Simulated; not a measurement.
## Structures of SbI: which is lowest?

Plane-wave DFT with scalar-relativistic PAW potentials, cutoff 420 eV, Γ-centred meshes chosen by cell and gap, Gaussian smearing with energies taken to zero width. Every cell was relaxed (cell and atoms) in a run of its own, within the symmetry of its start. Functional: PBE.

Relaxed structures (starts from databases or built by putting these elements on another compound's sites):
A. Fm-3m, 2 atoms in the computed cell, a = 6.595 Å; sites (symmetry × multiplicity) Sb m-3m × 4, I m-3m × 4; start: built
B. P6_3mc, 4 atoms in the computed cell, a = 5.130 Å, c = 10.720 Å; sites (symmetry × multiplicity) Sb 3m. × 2, I 3m. × 2; start: built

**Question.** Rank them by energy. Could pressure change the order?

**Answer.**
```tsv
structure	group	E − E(lowest) (meV/atom)	V (Å³/atom)	gap on mesh (eV)
A	Fm-3m	0.0	35.86	0.00
B	P6_3mc	194	61.08	0.00
```

A is lowest, 194 meV/atom under B. The lowest is also the densest of these, so pressure wouldn't bring one of the others in at first order. Other structures may lie lower than all of these, and vibrations aren't counted.

Spin-orbit coupling is left out, which matters for the bands of heavy elements.

Run times: of two timed runs behind this (PBE cell relaxation; inputs of 2 to 4 atoms), the shorter needed 29 s of wall time and the longer 4.5 min, on one thread of Intel Xeon 6975P-C (Granite Rapids). The hosts were shared, and the program was a development build.
